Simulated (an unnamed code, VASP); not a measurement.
# One calculation of InGa3N4, two programs

The input INCAR:

```
PREC = Accurate
ENCUT = 520
EDIFF = 1E-6
ISMEAR = 0
SIGMA = 0.1
LREAL = F
LASPH = T
NELM = 60
ALGO = Normal
ISIF = 2
LWAVE = F
LCHARG = T
GGA = PE
LELF = T
LVHAR = T
NBANDS = 46
```

KPOINTS

```
regular mesh
0
Gamma
  6 6 2
```

File POSCAR:

```
InGa3N4
1.0
    3.2941060000      0.0000000000      0.0000000000
    0.0000000000      3.2941060000      0.0000000000
    0.0000000000      0.0000000000      9.3975081000
In Ga N
1 3 4
Direct
    0.0000000000      0.0000000000      0.0000000000
    0.5000000000      0.5000000000      0.2640550000
    0.0000000000      0.0000000000      0.5000000000
    0.5000000000      0.5000000000      0.7359450000
    0.5000000000      0.0000000000      0.1474250000
    0.0000000000      0.5000000000      0.3821530000
    0.5000000000      0.0000000000      0.6178470000
    0.0000000000      0.5000000000      0.8525750000
```

Input for the unnamed code:

```yaml
crystal:
  lattice:
    - [3.294106, 0.0, 0.0]
    - [0.0, 3.294106, 0.0]
    - [0.0, 0.0, 9.3975081]
  atoms:
    - { symbol: In, position: [0.0, 0.0, 0.0] }
    - { symbol: Ga, position: [0.5, 0.5, 0.264055] }
    - { symbol: Ga, position: [0.0, 0.0, 0.5] }
    - { symbol: Ga, position: [0.5, 0.5, 0.735945] }
    - { symbol: "N", position: [0.5, 0.0, 0.147425] }
    - { symbol: "N", position: [0.0, 0.5, 0.382153] }
    - { symbol: "N", position: [0.5, 0.0, 0.617847] }
    - { symbol: "N", position: [0.0, 0.5, 0.852575] }
basis:
  ecutwfc: 420
kpoints:
  mp_grid: { grid: [6, 6, 2] }
hamiltonian:
  xc: pbe
scf:
  occupations: { method: gaussian, width: 0.1 }
  lower_state_search: "off"
output:
  forces: true
  stress: true
  eigenvalues: true
```

Alike in both runs: task single point; functional PBE; k mesh 6 × 6 × 2; occupations gaussian, width 0.1 eV; no spin polarisation.

|  | VASP | unnamed code |
| --- | --- | --- |
| version | VASP 6.6.1 | unnamed code |
| potentials or method | VASP PAW PBE potentials, release 64 (In_d, Ga_d, N) | scalar-relativistic, plane waves, PAW |
| plane-wave cutoff (eV) | 520 | 420 |
| valence electrons in the cell | 72 | 72 |

VASP gave:

| Quantity | Value |
| --- | --- |
| gap on the k mesh at the Fermi level (eV) | 0.73 |
| least direct gap on the mesh (eV) | 0.73 |
| pressure (GPa) | 0.2 |
| rms of the force components (eV/Å) | 0.003 |

Task: Which values does the unnamed code return?

Result: gap on the k mesh at the Fermi level (eV): 0.74; least direct gap on the mesh (eV): 0.74; pressure (GPa): 0.0; rms of the force components (eV/Å): 0.001.

Atom by atom the forces differ by 0.003 eV/Å (rms over components). The functional is the same, so the differences come from potentials, cutoffs and numerics.

Caveats: spin-orbit coupling is left out, which moves the levels of the heavy elements.

Cost of the runs:

|  | unnamed code | VASP |
| --- | --- | --- |
| wall time | 1.2 s | not given |
| run on | 4 threads | 1 core |
| processor | Intel Xeon 6975P-C (Granite Rapids) | Intel Xeon Platinum 8488C (Sapphire Rapids) |
| launch command | `dft run input.yaml --threads 4 --pin off --max-ram 8192MiB --backend cpu --events-out ev --progress --plain --runs-dir out` | `mpirun -np 1 vasp_std > vasp.out` |

Each time is that of a single run on a host shared with other jobs, which can slow it. A run may also have computed things that aren't shown. The unnamed code was a development build. These times show the scale of the cost.
